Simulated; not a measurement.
# CuCl: a single-point run

Wanted: a converged single-point run for CuCl, and a check of what comes out. The structure is shown as the input types it. The cell is built on a prototype (rocksalt) and needn't be the phase found in nature.

Program: an electronic-structure code. Level of theory: density functional or hybrid calculation with the settings of its input, plane waves (as first typed). These are calculated values, not measurements.

1 further run of the same task is left out (it didn't finish).

## 1. Starting point

It takes space group Fm-3m (No. 225, cubic). Conventional cell: a = 5.082 Å, b = 5.082 Å, c = 5.082 Å, α = 90.00°, β = 90.00°, γ = 90.00°. Cu (site symmetry m-3m) is surrounded by 6 Cl at 2.54 Å. Cl (site symmetry m-3m) has 6 Cu at 2.54 Å as nearest neighbours.

Coordinates:

```cif
data_structure
_symmetry_space_group_name_H-M 'Fm-3m'
_symmetry_Int_Tables_number 225
_cell_length_a 5.0815
_cell_length_b 5.0815
_cell_length_c 5.0815
_cell_angle_alpha 90.000
_cell_angle_beta 90.000
_cell_angle_gamma 90.000
_cell_volume 131.22
loop_
_atom_site_label
_atom_site_type_symbol
_atom_site_symmetry_multiplicity
_atom_site_Wyckoff_symbol
_atom_site_fract_x
_atom_site_fract_y
_atom_site_fract_z
_atom_site_occupancy
Cu1 Cu 4 a 0.00000 0.00000 0.00000 1
Cl1 Cl 4 b 0.50000 0.00000 0.00000 1
```

## 2. Running it

Contents of input.yaml:

```yaml
crystal:
  lattice:
    - [0.0, 2.540771917, 2.540771917]
    - [2.540771917, 0.0, 2.540771917]
    - [2.540771917, 2.540771917, 0.0]
  atoms:
    - { symbol: Cu, position: [0.0, 0.0, 0.0] }
    - { symbol: Cl, position: [0.5, 0.5, 0.5] }
kpoints:
  mp_grid: { grid: [6, 6, 6] }
hamiltonian:
  xc: pbesol
scf:
  occupations: { method: methfessel_paxton, width: 1.5 }
  n_extra_bands: 4
output:
  forces: true
  stress: true
  eigenvalues: true
```

On the command line:

```
> dft run input.yaml --threads 4 --pin off --max-ram 3686MiB --backend cpu --events-out ev --progress --plain --runs-dir out
```

Output (excerpt; [...] marks lines left out):

```text
Warning: RAYON_NUM_THREADS=4 ignored (pool sized by the plan → 4); use --threads N
scf.n_extra_bands = 4 over 13 filled bands (N_el = 26.0): the run solves 17 bands
[...]
Pseudopotentials: kind: paw
Pseudopotential: Cu, paw, valence charge 19, recommended cutoff 420 eV (normal), Cu.paw
Pseudopotential: Cl, paw, valence charge 7, recommended cutoff 420 eV (normal), Cl.paw
Functional definition: PBEsol
[...]
Crystal: 2 atoms, lattice volume = 32.804 Å³
Basis set: ecut = 420 eV, 645 PW (Γ), exchange–correlation on 50×50×50 points (8 copies of the dense FFT grid, shifted against one another)
Bands: 17, of which v1, the nominal top of the filled ones, is band 13 counted from 1 (12 counted from 0)
Symmetry: 48 space group operations
Space group: Fm-3m (ITA 225), of the structure as read, at distance tolerance 3.2e-5 Å
k-points: 16 of 216
[...]
SCF iter   1: F=—  HF=-7649.675093 eV  |F-HF|=—  |Δ(HF+E_count)|=         —  Δρ=1.24e-2  dr2=4.83e-2  ethr=1.77e-3  ⟨swp⟩=4.4  Hψ=1152  notcnv=0
[...]
SCF iter   8: F=-7649.655718 eV  HF=-7649.655718 eV  |F-HF|=1.96e-10  |Δ(HF+E_count)|=   1.31e-7  S|Δr|=    0.00e0  Δρ=5.27e-6  dr2=5.15e-9  ethr=3.85e-10  ⟨swp⟩=4.0  Hψ=856  notcnv=0
[...]
SCF converged after 8 iterations
Stability not checked: this state was not tested for a lower state beside it, because cold or Methfessel-Paxton smearing, or corrected tetrahedra, fill the levels in a way that the test cannot read (fill_not_monotonic; see scf.lower_state_search)
Free energy (F): -7649.655718 eV
[...]
E sigma→0 (E₀):  -7649.810342 eV
Entropy (-TS):   0.618497 eV (309.249 meV/atom)
Fermi energy:    10.252470 eV
Step filling:    the computed levels leave a gap of 0.2115 eV = 0.1 smearing widths at the electron count; against every level under it full and every level over it empty, smearing changes F+E_penalty+E_count by +336.154 meV and its σ→0 estimate by +181.530 meV
[...]
--- Forces (eV/Å), atoms counted from 1 ---
  atom   1  Cu    -0.00000000    -0.00000000    -0.00000000
  atom   2  Cl     0.00000000    -0.00000000    -0.00000000
[...]
--- Stress (GPa, compression-positive) ---
       -5.730536      -0.000000      -0.000000
       -0.000000      -5.730536       0.000000
       -0.000000       0.000000      -5.730536
  P = ⅓ Tr σ = -5.7305 GPa (-57.305 kbar)
--- Band table (eV; the first three rows and the last of 16) ---
  k-point 0: bands = ["-100.7901", "-58.3771", "-58.3771", "-58.3771", "-7.5347", "6.1936", "6.1936", "6.1936", "8.2292", "8.2292", "8.2292", "8.2341", "8.2341", "10.0996", "19.0432", "19.0432", "19.0432"]
[...]
```

It took 1.1 s on 4 threads of an x86-64 CPU, shared host; peak memory 0.32 GiB.

## 3. Checking the result

The run converged and reported no error. That alone doesn't make the input a sound one.

Look at the input: scf.occupations.method is methfessel_paxton; scf.occupations.width is 1.5. Occupations are smeared over electronvolts, wider than many features of the bands.

The test: delete scf.occupations.width (the default then holds) and set scf.occupations.method to fixed.

## 4. A check with that setting changed

Other changes include output requests.

input.yaml, as its differences from that of step 2:

```diff
@@ -13,3 +13,3 @@
 scf:
-  occupations: { method: methfessel_paxton, width: 1.5 }
+  occupations: { method: fixed }
   n_extra_bands: 4
@@ -19 +19,5 @@
   eigenvalues: true
+  write_density: true
+  write_potential: true
+  elf: true
+  volumetric_format: npy
```

On the command line:

```
> dft run input.yaml --threads 4 --pin off --max-ram 3686MiB --backend cpu --events-out ev --progress --plain --runs-dir out
```

The main lines of its log:

```text
[...]
Basis set: ecut = 420 eV, 645 PW (Γ), exchange–correlation on 50×50×50 points (8 copies of the dense FFT grid, shifted against one another)
[...]
k-points: 16 of 216
[...]
SCF iter   1: F=—  HF=-7649.997190 eV  |F-HF|=—  |Δ(HF+E_count)|=         —  Δρ=1.20e-2  dr2=3.23e-2  ethr=1.77e-3  ⟨swp⟩=5.1  Hψ=1149  notcnv=0  defer=30
preconditioner: auto → none  [insulator: Δε(μ)=0.153 eV  Ē_g=10.291 eV  n_scr=14 (ndim 8)  ℏωp=27.5 eV  f_vac=0.011  ε∞_Penn≈8.1]
SCF iter   2: F=—  HF=-7649.991847 eV  |F-HF|=—  |Δ(HF+E_count)|=   5.34e-3  Δρ=9.42e-3  dr2=1.75e-2  ethr=1.24e-4  ⟨swp⟩=2.2  Hψ=621  notcnv=0  defer=29
[...]
SCF iter   6: F=—  HF=-7649.986476 eV  |F-HF|=—  |Δ(HF+E_count)|=   6.59e-6  Δρ=7.20e-6  dr2=6.78e-9  ethr=3.85e-10  ⟨swp⟩=7.2  Hψ=1912  notcnv=0
SCF iter   7: F=-7649.986476 eV  HF=-7649.986476 eV  |F-HF|=1.20e-10  |Δ(HF+E_count)|=   6.77e-9  Δρ=9.11e-7  dr2=2.22e-10  ethr=2.61e-11  ⟨swp⟩=4.8  Hψ=1347  notcnv=0
[...]
SCF converged after 7 iterations
Free energy (F): -7649.986476 eV
[...]
E sigma→0 (E₀):  -7649.986476 eV
Fermi energy:    9.851856 eV
[...]
  P = ⅓ Tr σ = -3.0873 GPa (-30.873 kbar)
[...]
```

Wall time 1.4 s (4 threads of an x86-64 CPU, shared host); peak memory 0.32 GiB.

Axes a, b and c in the maps are those of this run's conventional cell (a, b, c = 5.082, 5.082, 5.082 Å).

Density in a lattice plane of the grid's cell (edges 5.08 and 5.08 Å, at 0.000 of the third edge), which holds Cu and Cl.

Values in e/Å³, 12 rows by 12 columns:
```
15.53  4.52  0.47  0.24  0.69  1.64  1.56  1.64  0.69  0.25  0.47  4.46
 0.89  0.47  0.17  0.13  0.28  0.69  0.98  0.69  0.29  0.13  0.16  0.47
 0.33  0.24  0.13  0.09  0.13  0.24  0.33  0.25  0.13  0.09  0.13  0.25
 0.98  0.69  0.28  0.13  0.17  0.47  0.89  0.47  0.16  0.13  0.29  0.69
 1.56  1.64  0.69  0.24  0.47  4.52 15.53  4.46  0.47  0.25  0.69  1.64
-0.25  1.56  0.98  0.33  0.89 15.53 70.62 15.53  0.89  0.33  0.98  1.56
 1.56  1.64  0.69  0.25  0.47  4.46 15.53  4.52  0.47  0.24  0.69  1.64
 0.98  0.69  0.29  0.13  0.16  0.47  0.89  0.47  0.17  0.13  0.28  0.69
 0.33  0.25  0.13  0.09  0.13  0.25  0.33  0.24  0.13  0.09  0.13  0.24
 0.89  0.47  0.16  0.13  0.29  0.69  0.98  0.69  0.28  0.13  0.17  0.47
15.53  4.46  0.47  0.25  0.69  1.64  1.56  1.64  0.69  0.24  0.47  4.52
70.62 15.53  0.89  0.33  0.98  1.56 -0.25  1.56  0.98  0.33  0.89 15.53
```
Columns run along the first of these edges and rows up along the second, over one cell in 12 and 12 even steps from the bottom left corner. Atoms in the plane (fractional): Cu at (0.00, 0.00), Cu at (0.50, 0.50), Cl at (0.00, 0.50), Cl at (0.50, 0.00).

ELF in the same plane.

Ten even steps from ' ' (0.07) to '@' (0.93):
```
%%**--..    ::**%%@@%%**==**%%@@%%**::    ..--**
----....    ::++%%@@@@%%%%%%@@@@%%++::    ....--
....        ..--**%%%%@@@@@@%%%%**--..      ....
              ..--++**######**++--..            
::::::..          ..::::::::::..          ..::::
####**++--..                          ..--++**##
@@@@%%%%**--..        ........      ..--**%%%%@@
%%%%@@@@%%++::    ....------....    ::++%%@@@@%%
==**%%@@%%**::    ..--**%%**--..    ::**%%@@%%**
..--##@@%%**::  ..::==%%@@%%==::..  ::**%%@@##--
==**%%@@%%**::    ..--**%%**--..    ::**%%@@%%**
%%%%@@@@%%++::    ....------....    ::++%%@@@@%%
@@@@%%%%**--..      ........        ..--**%%%%@@
####**++--..                          ..--++**##
::::::..          ..::::::::::..          ..::::
              ..--++**######**++--..            
......      ..--**%%%%@@@@@@%%%%**--..        ..
----....    ::++%%@@@@%%%%%%@@@@%%++::    ....--
%%**--..    ::**%%@@%%**==**%%@@%%**::    ..--**
@@%%==::..  ::**%%@@##--..--##@@%%**::  ..::==%%
```
Columns run along the first of these edges and rows up along the second, over one cell in 24 and 20 even steps from the bottom left corner. Atoms in the plane (fractional): Cu at (0.00, 0.00), Cu at (0.50, 0.50), Cl at (0.00, 0.50), Cl at (0.50, 0.00).

Both are smooth fields of the valence electrons: close to the nuclei they are not physical.

Outside the cores ELF peaks at 0.86 in the shell around Cl, 0.8 Å from Cl.

```csv
run,ending,energy change,pressure (GPa),gap (eV),force (eV/Å),cycles,time
first try,converged,+88.1 meV/atom (σ→0),-5.7,0.21,0.00,8,1.1 s
second try,converged,0,-3.1,0.25,0.00,7,1.4 s
```

## 5. What came out

```
                           quantity                    value
                          first try  converged, 8 SCF cycles
                 fault in the input    smearing far too wide
                         second try  converged, 7 SCF cycles
energy (zero set by the potentials)            -7649.9865 eV
                           pressure                -3.09 GPa
                    gap on the mesh                  0.25 eV
                      largest force               0.000 eV/Å
```

In words: Both runs converge, but the first lies +88.1 meV/atom from the second (σ→0 energies, a poor extrapolation at such a width); on mending, the pressure goes from -5.7 to -3.1 GPa, the gap on the mesh goes from 0.21 to 0.25 eV. The second, on usual settings, is the one to trust of the two, though its own convergence isn't tested here.
